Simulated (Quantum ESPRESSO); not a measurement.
CuO:

```xyz
2
Lattice="2.8363 0.0000 0.0000 -1.4182 2.4563 0.0000 0.0000 0.0000 2.7681" Properties=species:S:1:pos:R:3 pbc="T T T"
Cu    0.0000    0.0000    0.0000
O     1.4182    0.8188    1.3841
```

Measurements of this composition are mostly on another form, of space group No. 15.

Base run:

| Quantity | Value |
| --- | --- |
| Program | Quantum ESPRESSO 7.5 |
| Functional | PBE |
| Potentials or basis | SSSP 1.3 efficiency PBE |
| Cutoff | 748 eV |
| Density cutoff | 5987 eV |
| k mesh | 11 × 11 × 10 |
| Occupations | fermi-dirac, width 0.05 eV |
| Spin | no spin polarisation |

Its results: band gap on the k mesh none (metal or under the smearing width); pressure -1.0 GPa.

The run is repeated on the same cell with these changes: functional from PBE to PBEsol; potentials or basis from SSSP 1.3 efficiency PBE to GBRV 1.5 PBEsol; cutoff from 748 eV to 762 eV; density cutoff from 5987 eV to 6095 eV; valence electrons from 17 to 25. What comes out?

Band gap on the k mesh none (metal or under the smearing width); pressure -9.0 GPa.

Caveats: an odd number of electrons without spin polarisation forces a metal; a magnetic or distorted state may lie lower; the run has no spin polarisation; semilocal functionals often make such compounds metallic where correlation or magnetic order opens a gap, which also shifts bond lengths.

Wall time of the runs with 2 atoms in the input: PBE single point, 27 s on one thread of Intel Xeon at 2.7 GHz; PBEsol band structure, 38 s on one thread of Arm Neoverse V1. This isn't a like-for-like benchmark. The hosts were shared, so the times are rough.
